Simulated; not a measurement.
A generator proposed this cell of CaGe6O12.

```cif
data_structure
_symmetry_space_group_name_H-M 'I-43m'
_symmetry_Int_Tables_number 217
_cell_length_a 9.6163
_cell_length_b 9.6163
_cell_length_c 9.6163
_cell_angle_alpha 90.000
_cell_angle_beta 90.000
_cell_angle_gamma 90.000
_cell_volume 889.24
loop_
_atom_site_label
_atom_site_type_symbol
_atom_site_symmetry_multiplicity
_atom_site_Wyckoff_symbol
_atom_site_fract_x
_atom_site_fract_y
_atom_site_fract_z
_atom_site_occupancy
Ca1 Ca 2 a 0.00000 0.00000 0.00000 1
Ge1 Ge 12 d 0.00000 0.50000 0.25000 1
O1 O 24 g 0.10052 0.48878 0.10052 1
```

Level of theory: DFT PBE, scalar-relativistic, plane waves, PAW. Cutoff 420 eV; k points 4×4×4 on the computed 19-atom cell (Γ-centred); Gaussian smearing, width 0.10 eV; no spin polarisation.

The zero of energy is the elements' standard structures at the same level (O₂ as a molecule); no fitted shifts are applied.

Question: Estimate its pressure, forces and energy as it stands.

Answer: The pressure is 17.7 GPa (it wants to expand), the largest force is 6.87 eV/Å, and the energy is −0.21 eV/atom against the elements. The shortest distance is 1.74 Å.

Question: How much does it gain on relaxing, and where does it end?

Answer: Relaxing gains about 1.2 eV/atom (the start's value is from the coarse mesh, so the gain is rough) in 19 ionic steps and ends at −1.44 eV/atom on the finer mesh. The symmetry stays I-43m (No. 217). The volume per atom shrinks by 19.1 %, from 23.4 to 18.9 Å³. The shortest distance goes from 1.74 Å (Ge–O) to 1.79 Å (Ge–O). Conventional cell: a = 8.959 Å. Ca has 12 O at 4.06 Å and 12 O at 4.66 Å (long contacts); Ge is surrounded by 4 O at 1.79 Å; O has 2 Ge at 1.79 Å, 6 O at 2.90–2.97 Å, 3 O at 3.43–3.50 Å, 4 Ge at 3.75–3.78 Å, 1 Ca at 4.06 Å, 4 O at 4.52 Å, 2 Ge at 4.62 Å and 1 Ca at 4.66 Å.

The last run used a 6×6×6 mesh for its 19-atom cell and Gaussian smearing of 0.10 eV. The relaxation can't lower the symmetry of the start. Symmetry constrained the relaxation, so the result can be a saddle point.

Wall times with 19 atoms in the input, where recorded: PBE single point, 39 s; PBE cell relaxation (2 runs), 8.1 to 11 min each. They ran on one thread of Arm Neoverse V1. Launch command: `dft run input.yaml --threads 1 --pin off --max-ram 2560MiB --backend cpu --events-out ev --progress --plain --runs-dir out`. This isn't a like-for-like benchmark. The hosts were shared with other jobs. The program was a development build.
